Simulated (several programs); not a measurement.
## Many methods on one cell: TlI (NiAs type)

TlI, NiAs type, relaxed with r2SCAN in the unnamed code, was computed with several methods. Space group P6_3/mmc (No. 194), hexagonal; a = 4.865 Å, c = 8.553 Å in the conventional setting, 43.82 Å³ an atom. Tl is surrounded by 6 I at 3.53 Å; I is surrounded by 6 Tl at 3.53 Å. The calculation is spin-unpolarised, and the structure need not be a phase that has been made.

```yaml
crystal:
  lattice:
    - [4.86490, 0.00000, 0.00000]
    - [-2.43245, 4.21313, 0.00000]
    - [0.00000, 0.00000, 8.55262]
  atoms:
    - { symbol: Tl, position: [0.00000, 0.00000, 0.00000] }
    - { symbol: Tl, position: [0.00000, 0.00000, 0.50000] }
    - { symbol: I, position: [0.33333, 0.66667, 0.25000] }
    - { symbol: I, position: [0.66667, 0.33333, 0.75000] }
```

Gaps and times are for a single point on this cell; volume and bulk modulus come from each method's own relaxation or energy curve at fixed shape, which is too stiff where a cell has free coordinates or axes. Times are rough, from shared hosts (Arm Neoverse V1; Arm Neoverse V2). A double dagger marks a value from a curve with shape and coordinates held. PM6 (MOPAC), PM7 (MOPAC), GFN1-xTB (tblite), GFN2-xTB (tblite) treat a cluster of cells at its zone centre, which samples few k points: where these miss a band edge, the gap comes out too large for that reason alone. Gaps from k meshes are read at a limited set of points (mesh, symmetry points, PBE's band edges), so each method's own least gap may be somewhat smaller. xTB and the PM methods were fitted mostly to molecules, and can miss a solid's gap by electronvolts. Minimal bases can be far off for gaps. Times of the plane-wave ladder aren't listed, since it ran on unlike processors and cards. Curves at held shape can't give the bulk modulus of a layered or molecular crystal, so none is listed. GLLB-SC's gap includes the derivative discontinuity. G0W0 is at finite bands, cutoff and mesh. d marks a direct gap, i an indirect one (no mark: not told apart), a dash a value that wasn't computed or didn't pass its checks.

```json
{"method": "GFN1-xTB (tblite)", "kind": "tight binding", "gap (eV)": "0.80", "own volume (Å³/atom)": "–", "bulk modulus (GPa)": "–", "atoms computed": "cluster", "processor time": "–"}
{"method": "GFN2-xTB (tblite)", "kind": "tight binding", "gap (eV)": "5.62", "own volume (Å³/atom)": "–", "bulk modulus (GPa)": "–", "atoms computed": "cluster", "processor time": "–"}
{"method": "PM7 (MOPAC)", "kind": "semi-empirical", "gap (eV)": "7.39", "own volume (Å³/atom)": "–", "bulk modulus (GPa)": "–", "atoms computed": "cluster", "processor time": "–"}
{"method": "light PBE (260 eV and a coarse mesh)", "kind": "light plane-wave", "gap (eV)": "1.75 d", "own volume (Å³/atom)": "–", "bulk modulus (GPa)": "–", "atoms computed": "4", "processor time": "1.7 s"}
{"method": "PM6 (MOPAC)", "kind": "semi-empirical", "gap (eV)": "3.64", "own volume (Å³/atom)": "–", "bulk modulus (GPa)": "–", "atoms computed": "cluster", "processor time": "–"}
{"method": "PBE", "kind": "semilocal", "gap (eV)": "1.74 d", "own volume (Å³/atom)": "45.33", "bulk modulus (GPa)": "–", "atoms computed": "4", "processor time": "–"}
{"method": "PBE/SZV (CP2K)", "kind": "small basis", "gap (eV)": "1.80 d", "own volume (Å³/atom)": "47.64‡", "bulk modulus (GPa)": "–", "atoms computed": "4", "processor time": "–"}
{"method": "PBE/single zeta (GPAW)", "kind": "small basis", "gap (eV)": "1.74 d", "own volume (Å³/atom)": "–", "bulk modulus (GPa)": "–", "atoms computed": "4", "processor time": "–"}
{"method": "r2SCAN", "kind": "semilocal", "gap (eV)": "2.12 d", "own volume (Å³/atom)": "43.82", "bulk modulus (GPa)": "–", "atoms computed": "4", "processor time": "–"}
{"method": "PBE/DZVP (CP2K)", "kind": "small basis", "gap (eV)": "1.72 d", "own volume (Å³/atom)": "45.98‡", "bulk modulus (GPa)": "–", "atoms computed": "4", "processor time": "–"}
{"method": "GLLB-SC (GPAW)", "kind": "model potential", "gap (eV)": "3.09", "own volume (Å³/atom)": "–", "bulk modulus (GPa)": "–", "atoms computed": "4", "processor time": "–"}
{"method": "G0W0@PBE (80 eV screening cutoff)", "kind": "many-body", "gap (eV)": "2.60", "own volume (Å³/atom)": "–", "bulk modulus (GPa)": "–", "atoms computed": "4", "processor time": "–"}
```

Against r2SCAN (2.12 eV) and with closed or daggered gaps left aside, the nearest gap at the points sampled is that of PBE/SZV (CP2K) (-0.32 eV) and the farthest that of PM7 (MOPAC) (+5.27 eV). r2SCAN is only a yardstick of convenience: semilocal gaps usually lie below measured ones, which GLLB-SC and hybrids aim to mend.

Volumes against r2SCAN's: PBE +3.4 %.

Spin-orbit coupling is left out, which matters wherever the heavy atoms make up the band edges.
